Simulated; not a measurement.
Mg started on a Hf site and a Hf vacancy, 8.83 Å apart on the ideal sites in orthorhombic Pca2_1 HfO2, 95 atoms, charge 0

These are results of DFT, PBEsol, PAW, plane waves, not measurements.

Command:

```sh
dft run in.yaml --threads 8 --pin off --max-ram 118750MiB --runs-dir r --events-out ev --progress --plain --backend cuda --devices 0, --max-vram 170GiB
```

The input less its lattice and atoms (starting moments on atoms near the defect: 4 μB in all):

```yaml
crystal:
  symmetry: { detect: false }
kpoints:
  mp_grid: { grid: [1, 1, 1], shift: [0.25, 0.25, 0.25] }
hamiltonian:
  xc: pbesol
magnetization:
  spin_polarized: true
  initial_magnetization: 4
  spin_locking: { lock_magnetization: hard }
scf:
  occupations: { method: fermi_dirac, width: 0.01 }
relax:
  f_tol: 0.03
  max_steps: 80
  escape_saddle: false
  adjacent_minimum: "off"
output:
  forces: true
  eigenvalues: true
  populations: true
```

Start:

```xyz
95
Lattice="10.4566 0.0000 0.0000 0.0000 10.0346 0.0000 0.0000 0.0000 10.0831" Properties=species:S:1:pos:R:3 pbc="T T T"
Hf    0.1808    1.3080    6.3227
Hf    0.2107    6.3974    1.2368
Hf    0.1742    6.3899    6.2614
Hf    5.3877    1.3657    1.2529
Hf    5.3945    1.3146    6.2980
Hf    5.3846    6.3402    1.2482
Hf    5.0747    3.6983    3.7515
Hf    5.0997    3.6671    8.8006
Hf    5.0660    8.7143    3.7659
Hf    5.0281    8.7308    8.8324
Hf   10.2591    3.6842    3.7609
Hf   10.2531    3.6890    8.8262
Hf   10.2832    8.7058    3.7546
Hf   10.2679    8.6949    8.8115
Hf    2.8119    3.7177    1.2626
Hf    2.7692    3.6728    6.3049
Hf    2.7605    8.6854    1.2607
Hf    2.8077    8.7134    6.2945
Hf    8.0409    3.6520    1.2225
Hf    8.0240    3.6648    6.2866
Hf    8.0157    8.6904    1.2615
Hf    8.0274    8.6919    6.3067
Hf    2.4359    1.3602    3.7756
Hf    2.4568    1.3338    8.7949
Hf    2.4541    6.3616    3.7743
Hf    2.4357    6.3467    8.8014
Hf    7.6624    1.2861    3.7578
Hf    7.6544    1.3343    8.8241
Hf    7.6470    6.4011    3.7644
Hf    7.6903    6.3964    8.8087
Mg    5.4122    6.3433    6.2881
O     1.9096    0.3766    0.5688
O     1.9564    0.3478    5.5820
O     1.9154    5.3596    0.5790
O     1.9432    5.3843    5.6228
O     7.1542    0.3517    0.5560
O     7.1649    0.3600    5.5925
O     7.1266    5.3905    0.5666
O     7.1723    5.3721    5.5953
O     3.3298    4.6375    3.0584
O     3.3158    4.6422    8.1194
O     3.2935    9.6819    3.0955
O     3.3302    9.6407    8.1153
O     8.5499    4.6178    3.0799
O     8.5597    4.6327    8.1694
O     8.5278    9.6577    3.0752
O     8.5323    9.7160    8.1600
O     4.5397    4.6694    0.5771
O     4.5387    4.6770    5.5972
O     4.5214    9.6648    0.5582
O     4.5710    9.6962    5.5911
O     9.7542    4.6545    0.5545
O     9.7765    4.6623    5.6050
O     9.7499    9.6625    0.5468
O     9.7606    9.6806    5.5703
O     0.6872    0.3328    3.1016
O     0.6472    0.3968    8.1432
O     0.7240    5.3757    3.0710
O     0.7197    5.4082    8.1095
O     5.9348    0.3560    3.0966
O     5.9257    0.3393    8.1233
O     5.8946    5.3687    3.0651
O     5.9348    5.3884    8.1194
O     4.0115    2.3061    2.5036
O     4.0126    2.2816    7.5715
O     4.0141    7.3066    2.5098
O     4.0067    7.3206    7.5732
O     9.2246    2.3101    2.5054
O     9.2438    2.3183    7.5325
O     9.1874    7.3212    2.5053
O     9.2362    7.3119    7.5529
O     1.3692    2.7172    2.5277
O     1.4175    2.7323    7.5573
O     1.4015    7.7420    2.4882
O     1.3839    7.6898    7.5611
O     6.6306    2.6957    2.4927
O     6.6070    2.7178    7.5483
O     6.6091    7.7536    2.5205
O     6.5941    7.7320    7.5651
O     1.1916    2.6806    5.0134
O     1.2116    2.7105   10.0734
O     1.2210    7.6900    5.0319
O     1.2293    7.7641   10.0413
O     6.4255    2.6877    5.0574
O     6.4741    2.7055   10.0448
O     6.4430    7.7106    5.0688
O     6.4201    7.7120    0.0024
O     3.8425    2.3158    5.0309
O     3.8326    2.3157   10.0670
O     3.8438    7.2724    5.0547
O     3.8425    7.3332   10.0709
O     9.0777    2.2817    5.0356
O     9.0981    2.3101    0.0016
O     9.0446    7.3612    5.0211
O     9.0591    7.3043   10.0641
```

Steps:

| step | energy less the first (eV) | largest force component (eV/Å) |
| --- | --- | --- |
| start | 0.000 | 2.318 |
| 1 | -1.905 | 0.797 |
| 2 | -2.421 | 0.350 |
| 3 | -2.607 | 0.334 |
| 4 | -2.659 | 0.139 |
| 5 | -2.683 | 0.058 |
| 6 | -2.683 | 0.112 |
| 7 | -2.690 | 0.041 |
| 8 | -2.691 | 0.025 |

End:

```
Hf Mg O
1.0
    10.45658    0.00000    0.00000
     0.00000   10.03455    0.00000
     0.00000    0.00000   10.08314
Hf Mg O
30 1 64
Direct
  0.01592 0.13048 0.61395
  0.01528 0.63575 0.12535
  0.01491 0.63076 0.62745
  0.51669 0.13767 0.12344
  0.51733 0.13192 0.62409
  0.51668 0.63410 0.12024
  0.48423 0.36872 0.37278
  0.48403 0.36607 0.87357
  0.48214 0.86283 0.37620
  0.48265 0.86126 0.86586
  0.98748 0.36088 0.36707
  0.98392 0.35846 0.87648
  0.97758 0.86041 0.38276
  0.98514 0.86802 0.86710
  0.26466 0.36349 0.12052
  0.26848 0.36561 0.62398
  0.26478 0.85784 0.12464
  0.26941 0.85737 0.62414
  0.76741 0.36485 0.11974
  0.76759 0.36315 0.62239
  0.76222 0.86766 0.12762
  0.76000 0.86345 0.62597
  0.23853 0.13861 0.37081
  0.23430 0.13554 0.87104
  0.23262 0.63540 0.37400
  0.23475 0.63273 0.87276
  0.73099 0.13485 0.37157
  0.73451 0.13443 0.87276
  0.72733 0.63504 0.37611
  0.73161 0.63304 0.87220
  0.51962 0.63309 0.63272
  0.20735 0.03029 0.04542
  0.18942 0.03590 0.55502
  0.18663 0.54137 0.06142
  0.18782 0.53655 0.55647
  0.68455 0.03819 0.05713
  0.68581 0.03757 0.55599
  0.68723 0.54084 0.05621
  0.68133 0.52747 0.54892
  0.31497 0.46458 0.30882
  0.31545 0.46183 0.80658
  0.31293 0.96643 0.30109
  0.31975 0.96643 0.79746
  0.81977 0.46602 0.30227
  0.81833 0.46609 0.79858
  0.81939 0.96591 0.30767
  0.81495 0.96256 0.81062
  0.43398 0.46344 0.05595
  0.43445 0.46988 0.55144
  0.42937 0.96588 0.05196
  0.43372 0.96513 0.55333
  0.93389 0.46986 0.05055
  0.93461 0.46326 0.55144
  0.93764 0.94020 0.05709
  0.93257 0.95318 0.57152
  0.06039 0.04757 0.37934
  0.06869 0.03535 0.80163
  0.06434 0.53759 0.30539
  0.06679 0.53234 0.80510
  0.56572 0.03419 0.30307
  0.56604 0.03520 0.80421
  0.56619 0.53500 0.29971
  0.56905 0.53457 0.81578
  0.38425 0.23306 0.24738
  0.38359 0.23058 0.74714
  0.38114 0.72762 0.24666
  0.37979 0.72745 0.74675
  0.87141 0.23938 0.25069
  0.88464 0.22501 0.74454
  0.87722 0.72715 0.25227
  0.88201 0.72754 0.75096
  0.13684 0.27429 0.25215
  0.13139 0.26801 0.74382
  0.12727 0.77741 0.25321
  0.13235 0.76782 0.74992
  0.63007 0.27205 0.24789
  0.63377 0.27076 0.74884
  0.62865 0.77023 0.24915
  0.63236 0.77043 0.75233
  0.12154 0.27692 0.49990
  0.13190 0.28398 0.98872
  0.11372 0.76666 0.50293
  0.11735 0.76870 0.99823
  0.61577 0.26865 0.49835
  0.61531 0.27149 0.99961
  0.62025 0.77393 0.49674
  0.61558 0.77482 0.00054
  0.36825 0.23017 0.49811
  0.37139 0.22741 0.99784
  0.36080 0.73595 0.49203
  0.36904 0.72935 0.99669
  0.86854 0.22815 0.49646
  0.85782 0.24099 0.99009
  0.86523 0.72623 0.50189
  0.86747 0.73490 0.00324
```

Self-consistency was reached.

Time: 17 s of wall time on one NVIDIA GB200 with 8 processor threads, on a host shared with other runs; peak host memory 2.2 GiB.

**Question.** How much energy did the relaxation gain, and which atom moved most?

**Answer.** 2.69 eV in 8 steps, from a start with small random displacements; atom 56 (O) moved 0.74 Å, the median atom 0.06 Å (drift of the whole cell removed).

The moment started at 4 μB and ended at 4.0 μB; no other spin state is shown. The program warned that the state may not be the lowest. The one k point has no symmetry partners, which can distort the end along one axis.
